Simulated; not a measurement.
Method: DFT PBE, scalar-relativistic, plane waves, PAW. All cells share a 420 eV cutoff and Γ-centred k meshes spaced at most about 0.3 Å⁻¹ (about 0.25 or finer for metals, 2π included). No spin polarisation.

Temperature and zero-point effects are left out.

Compare these two cells of ScAs5, each relaxed at this level.

A. Space group P-6m2 (No. 187), hexagonal, a = 3.743 Å, c = 10.477 Å. Around Sc lie 6 As at 2.76 Å; As on a site of symmetry 3m is surrounded by 6 As at 2.77–2.80 Å; around As on a site of symmetry -6m2 lie 6 As at 2.80 Å; As on a second site of symmetry 3m has 3 Sc at 2.76 Å and 3 As at 2.77 Å.

B. Space group R-3m (No. 166), trigonal, a = 8.014 Å, c = 8.108 Å. Sc has 8 As at 2.68–2.80 Å; around As on a site of symmetry 3m lie 1 As at 2.52 Å, 3 As at 2.73 Å and 1 Sc at 2.80 Å; As on a site of symmetry 2/m has 2 Sc at 2.68 Å and 2 As at 2.73 Å.

Question: Which would you expect to be lower, and how large is the difference?

Answer: A is lower, by 187 meV/atom. A has space group P-6m2 (No. 187), 21.2 Å³/atom and no gap on its mesh; B has space group R-3m (No. 166), 25.1 Å³/atom and no gap. Counting As atoms around Sc (those within 1.25 times the shortest such distance or 1.15 times the sum of covalent radii, 1.27 where that leaves under three), A has Sc 6 and B has Sc 8. B holds As–As pairs (shortest 2.52 Å); in A the shortest As–As distance is 2.77 Å, near bonding range too. The denser one is the lower, and pressure would at first widen the difference. Both come from invented guesses.

Cells relaxed within their symmetry can be saddle points.
